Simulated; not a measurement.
Theory: DFT PBE, scalar-relativistic, plane waves, PAW. Settings: cutoff 420 eV, Γ-centred meshes spaced at most about 0.3 Å⁻¹, and about 0.25 Å⁻¹ or finer for metals (2π included), Gaussian smearing. No spin polarisation in the final relaxations.

These are static total energies at zero pressure. All come from trial cells, and lower structures may exist.

Problem. These unrelaxed guesses for Hf2AlN3 are each relaxed within their symmetry. Order them by the energy at which they end, lowest first.
A.

```
CELL_PARAMETERS angstrom
3.36761 0.00000 0.00000
-1.68381 2.91644 0.00000
0.00000 0.00000 17.46214
ATOMIC_POSITIONS crystal
Hf 0.66667 0.33333 0.08333
Hf 0.66667 0.33333 0.41667
Hf 0.33333 0.66667 0.91667
Hf 0.33333 0.66667 0.58333
Al 0.66667 0.33333 0.75000
Al 0.33333 0.66667 0.25000
N 0.00000 0.00000 0.83333
N 0.00000 0.00000 0.16667
N 0.00000 0.00000 0.50000
N 0.00000 0.00000 0.00000
N 0.00000 0.00000 0.33333
N 0.00000 0.00000 0.66667
```

B.

```
CELL_PARAMETERS angstrom
-1.71599 1.71599 7.28034
1.71599 -1.71599 7.28034
1.71599 1.71599 -7.28034
ATOMIC_POSITIONS crystal
Hf 0.83333 0.83333 0.00000
Hf 0.16667 0.16667 0.00000
Al 0.50000 0.50000 0.00000
N 0.66667 0.66667 0.00000
N 0.00000 0.00000 0.00000
N 0.33333 0.33333 0.00000
```

C.

```
CELL_PARAMETERS angstrom
3.43198 0.00000 0.00000
-1.71599 2.97219 0.00000
0.00000 0.00000 8.40661
ATOMIC_POSITIONS crystal
Hf 0.33333 0.66667 0.66667
Hf 0.66667 0.33333 0.33333
Al 0.00000 0.00000 0.00000
N 0.66667 0.33333 0.83333
N 0.00000 0.00000 0.50000
N 0.33333 0.66667 0.16667
```

Solution. C (ends in P-3m1, 0 meV/atom), B (ends in I4/mmm, 17 meV/atom), A (ends in P6_3/mmc, 163 meV/atom).

These runs have no spin–orbit coupling, which can matter for Hf. Cells relaxed within their symmetry can be saddle points. Some types were kept out of the candidates beforehand, so the set may lack a known form.

Cost: 3 of the runs behind this (PBE cell relaxation; inputs of 6 to 12 atoms) took 64 s to 5.2 min of wall time each, on one thread of Intel Xeon Platinum 8259CL (Skylake/Cascade Lake). Launch command: `dft run input.yaml --threads 1 --pin off --max-ram 2560MiB --backend cpu --events-out ev --progress --plain --runs-dir out`. The hosts were shared, so the times are rough. The program was a development build.
